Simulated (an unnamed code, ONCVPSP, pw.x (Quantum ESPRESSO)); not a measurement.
## From atom to crystal: ONCV potential for Si (Z = 14)

Si, optimised norm-conserving Vanderbilt (ONCV), made with ONCVPSP 4.0.1 (PBE, scalar-relativistic). Core [Ne], reference 3s2 3p2. Waves: 3s: rc 1.75 bohr, ncon 4, nbas 8, qcut 3.7 1/bohr, 2 projectors, debl 1.9 Ha; 3p: rc 2.35 bohr, ncon 4, nbas 7, qcut 3.7 1/bohr, 2 projectors, debl 2.9 Ha; d scattering state at 0.03 Ha: rc 2.55 bohr, ncon 3, nbas 6, qcut 3.2 1/bohr, 2 projectors, debl 2.7 Ha. Local part: polynomial inside 1.15 bohr (lpopt 5, dvloc0 3 Ha). Core correction: none.

Atomic tests: cutoffs needed: 7.7 Ha and 43 Ha (the cutoffs (Ha) at which the residual kinetic energy of the hardest occupied pseudo-wave falls to 1 and 0.1 mHa per electron) The cutoffs count occupied waves only; projector 2 of the d channel, the hardest unoccupied one, needs 29 Ha at the loose tolerance.; ghost test: no bound ghost flagged; GHOST(+) flagged for s at 165.0 eV; largest excitation error: +51 meV (all-electron minus pseudo) for 3s1 3p0, out of 4 test configurations.

Crystal test: diamond Si in pw.x 7.5, no spin, 8³ k-points, Fermi–Dirac smearing 0.01 Ry, cutoffs 100/400 Ry. The reference is all-electron LAPW (unnamed code) with the same functional, mesh and smearing; V0 and B0 come from Birch–Murnaghan fits to the pressures at five volumes. Errors are pseudo minus all-electron; Δ is the rms difference of the E(V) curves that follow from these fits, minima aligned, over ±6 % about the mean V0. Mesh and smearing are coarse, so the numbers serve the comparison and aren't converged zero-temperature values; the lattice is a test structure that the element need not adopt.

```json
{"V (Å³/atom)": "19.440", "P all-electron (GPa)": "5.01", "P pseudo (GPa)": "4.56"}
{"V (Å³/atom)": "19.951", "P all-electron (GPa)": "2.31", "P pseudo (GPa)": "1.95"}
{"V (Å³/atom)": "20.463", "P all-electron (GPa)": "-0.05", "P pseudo (GPa)": "-0.35"}
{"V (Å³/atom)": "20.975", "P all-electron (GPa)": "-2.12", "P pseudo (GPa)": "-2.37"}
{"V (Å³/atom)": "21.486", "P all-electron (GPa)": "-3.93", "P pseudo (GPa)": "-4.13"}
```

All-electron: a0 = 5.469 Å (V0 = 20.45 Å³/atom), B0 = 88.5 GPa.

Pseudopotential: mean pressure error (GPa): -0.31; a0 (Å): 5.463; a0 error (%): -0.12; B0 error (%): -1.3; Δ (meV/atom): 1.4. The largest radius (2.55 bohr) exceeds half the bond length (2.24 bohr), so the spheres overlap, which is one possible source of error among others.

At the middle volume, how do free energy and pressure move when the wave cutoff is lowered (ecutrho kept at four times it)?

```
cutoff (Ry)  shift of F (meV/atom)  shift of P (GPa)
         45                  +10.3             +0.03
         60                   +4.5             +0.02
         80                   +3.4             +0.04
```

The run at the middle volume (29 k-points, 7 iterations) took about 40 s on one core of a shared host (Intel(R) Xeon(R) Processor @ 2.60GHz, 24 threads, 31 GiB, load 12).
